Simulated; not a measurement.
**LiP₅: from a guess to a relaxed structure**

All numbers below come from an electronic-structure code, DFT PBE, scalar-relativistic, plane waves, PAW. Cutoff 420 eV, Gaussian smearing, Γ-centred meshes. Cell and atoms relax first on a coarse mesh and then on a finer one. In between, the cell is made exact in the group found at 0.06 Å. In metals the finer mesh still leaves noise of several meV/atom or more. The steps can't lower the symmetry of their start. No spin polarisation.

Recipe of this trial structure of LiP₅: ErCu5 type (F-43m) distorted into a subgroup (Cm, No. 8) (cell multiple 2; largest shift (Å) 0.34). The dimensions are guesses.

```cif
data_structure
_symmetry_space_group_name_H-M 'P 1'
_symmetry_Int_Tables_number 1
_cell_length_a 5.3378
_cell_length_b 5.3378
_cell_length_c 5.4502
_cell_angle_alpha 120.533
_cell_angle_beta 120.533
_cell_angle_gamma 59.141
_cell_volume 108.20
loop_
_atom_site_label
_atom_site_type_symbol
_atom_site_fract_x
_atom_site_fract_y
_atom_site_fract_z
_atom_site_occupancy
Li1 Li 0.03582 0.03582 0.03617 1
P1 P 0.59250 0.10562 0.32867 1
P2 P 0.10562 0.59250 0.32867 1
P3 P 0.61722 0.61722 0.92982 1
P4 P 0.63488 0.63488 0.37913 1
P5 P 0.26396 0.26396 0.74754 1
```

Energies over the elements count from the elements' standard structures at the same level, with no fitted energy shifts. The references include black phosphorus.

Q: Describe the relaxed structure.

A: The symmetry stays Cm (No. 8). The volume per atom grows by 23.1 %, from 18.0 to 22.2 Å³. The shortest distance goes from 2.36 Å (P–P) to 2.16 Å (P–P). The energy falls by about 0.48 eV/atom (the start's value is from the coarse mesh). The end is written in a standard setting, so origin, axes and order of atoms can differ from the start's. Conventional cell: a = 10.230 Å, b = 5.266 Å, c = 5.294 Å, β = 110.9°. Li is surrounded by 3 P at 2.68–2.70 Å, 2 P at 2.94 Å and 2 P at 3.24 Å; P on a site of symmetry 1 is surrounded by 3 P at 2.24–2.29 Å and 1 Li at 2.68 Å; P on a site of symmetry m has 2 P at 2.16–2.19 Å; P on a second site of symmetry m is surrounded by 1 P at 2.16 Å, 2 P at 2.29 Å and 2 Li at 2.94 Å; around P on a third site of symmetry m lie 3 P at 2.19–2.24 Å and 1 Li at 2.70 Å.

```cif
data_structure
_symmetry_space_group_name_H-M 'P 1'
_symmetry_Int_Tables_number 1
_cell_length_a 5.7529
_cell_length_b 5.7529
_cell_length_c 5.2942
_cell_angle_alpha 108.459
_cell_angle_beta 108.459
_cell_angle_gamma 54.470
_cell_volume 133.25
loop_
_atom_site_label
_atom_site_type_symbol
_atom_site_fract_x
_atom_site_fract_y
_atom_site_fract_z
_atom_site_occupancy
Li1 Li 0.86256 0.86256 0.67981 1
P1 P 0.87782 0.44562 0.82295 1
P2 P 0.44562 0.87782 0.82295 1
P3 P 0.44148 0.44148 0.15942 1
P4 P 0.46218 0.46218 0.57915 1
P5 P 0.66034 0.66034 0.18572 1
```

Q: How does it come out in energy, and is it a metal?

A: The energy over the elements is −0.01 eV/atom and the gap on the 8×8×8 mesh of the 6-atom cell is 0 eV (the bands overlap slightly).

The formation energy is too near zero to say whether this cell lies below the elements.

The last run used Gaussian smearing of 0.10 eV. The zero gap may come from the functional, which often closes small gaps, or the cell may be a true semimetal. The reference form of P is held partly by dispersion forces, which this level lacks. A structure relaxed within its symmetry needn't be a true minimum. In all, the 3 runs took 15 min on 1 thread of Intel(R) Xeon(R) Processor @ 2.50GHz (Skylake/Cascade Lake), on a shared host.
